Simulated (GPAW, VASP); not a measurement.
This is a calculation of CoS for GPAW 26.7.0 (ASE script). Measurements of this composition are mostly on another form, of space group No. 194.

The input run.py:

```python
from ase.dft.bandgap import bandgap
from ase.io import read, write
from ase.units import GPa
from gpaw import GPAW, PW

atoms = read('CoS.xyz')
atoms.set_initial_magnetic_moments([2.0, -1.0, 0.0, 0.0])

calc = GPAW(mode=PW(600),
            xc='LDA',
            kpts={'size': (4, 4, 6), 'gamma': True},
            occupations={'name': 'methfessel-paxton', 'order': 0, 'width': 0.05},
            setups={'Co': ':d,6.0'},
            nbands=30,
            convergence={'density': 1e-05, 'energy': 1e-05},
            maxiter=150,
            txt='gpaw.txt')
atoms.calc = calc
energy = atoms.get_potential_energy()
forces = atoms.get_forces()
stress = atoms.get_stress()
calc.write('gs.gpw')
write('result.traj', atoms)
print(f'Energy: {energy:.6f} eV')
print('Forces (eV/A):')
print(forces.round(4))
print('Stress (GPa):', (stress / GPa).round(3))
print('Moments:', calc.get_magnetic_moments().round(3))
print('Fermi level:', round(calc.get_fermi_level(), 4), 'eV')
print(f'Gap: {bandgap(calc)[0]:.4f} eV, direct: {bandgap(calc, direct=True)[0]:.4f} eV')
```

Contents of CoS.xyz:

```xyz
4
Lattice="3.1097975700 3.1097975700 0.0000000000 -3.1097975700 3.1097975700 0.0000000000 0.0000000000 0.0000000000 3.1097975700" Properties=species:S:1:pos:R:3 pbc="T T T"
Co     0.0000000000      0.0000000000      0.0000000000
Co     0.0000000000      3.1097975700      0.0000000000
S      1.5548987850      1.5548987850      1.5548987850
S     -1.5548987850      1.5548987850      1.5548987850
```

Potentials or basis: the program's PAW data sets (release 1.2.1) made for this functional, pw.

Command:

```console
$ OMP_NUM_THREADS=1 python run.py
```

**Question.** Translate it to VASP 6.6.1. Potentials or basis there: LDA PAW files Co, S, 520 eV.

**Answer.** As run (cutoffs and basis follow the program's own potentials, and thresholds, step limits or extra output files can differ):

The input INCAR:

```
SYSTEM = CoS
PREC = Accurate
ENCUT = 520
EDIFF = 1E-6
ISMEAR = 0
SIGMA = 0.05
LREAL = .FALSE.
LASPH = .TRUE.
NELM = 100
ALGO = Normal
ISIF = 2
LWAVE = .FALSE.
LCHARG = .FALSE.
ISPIN = 2
MAGMOM = 2 -1 0 0
LORBIT = 11
LMAXMIX = 4
LDAU = .TRUE.
LDAUTYPE = 2
LDAUL = 2 -1
LDAUU = 6 0
LDAUJ = 0 0
LDAUPRINT = 1
GGA = CA
```

File KPOINTS:

```
Automatic mesh
0
G
  4 4 6
  0 0 0
```

POSCAR

```
CoS
1.0
    3.1097975700      3.1097975700      0.0000000000
   -3.1097975700      3.1097975700      0.0000000000
    0.0000000000      0.0000000000      3.1097975700
Co S
2 2
Direct
    0.0000000000      0.0000000000      0.0000000000
    0.5000000000      0.5000000000      0.0000000000
    0.5000000000      0.0000000000      0.5000000000
    0.0000000000      0.5000000000      0.5000000000
```

Potentials or basis: VASP PAW LDA potentials, release 64 (Co, S).

The run is started by

```sh
$ cat potpaw_LDA.64/Co/POTCAR potpaw_LDA.64/S/POTCAR > POTCAR
$ mpirun -np 1 vasp_std > vasp.out
```

Both were run:

|  | GPAW | VASP |
| --- | --- | --- |
| Pressure | -3.9 GPa | -7.3 GPa |
| Net moment | 0.00 μB per cell | 0.00 μB per cell |

The two programs' LDA may be different fits to the electron gas.

The magnetic state is the one that the start led to; the real crystal's order can differ.

The two runs disagree by more than potentials and bases usually give (in gap, levels, pressure or energy); the cause wasn't traced.

How U acts hangs on each program's projectors.

Pressure is positive in compression.

Wall times: LDA+U single point in GPAW, 81 s on one thread of Arm Neoverse V2. Each time covers all that its run computed. The hosts were shared, so the times are rough.
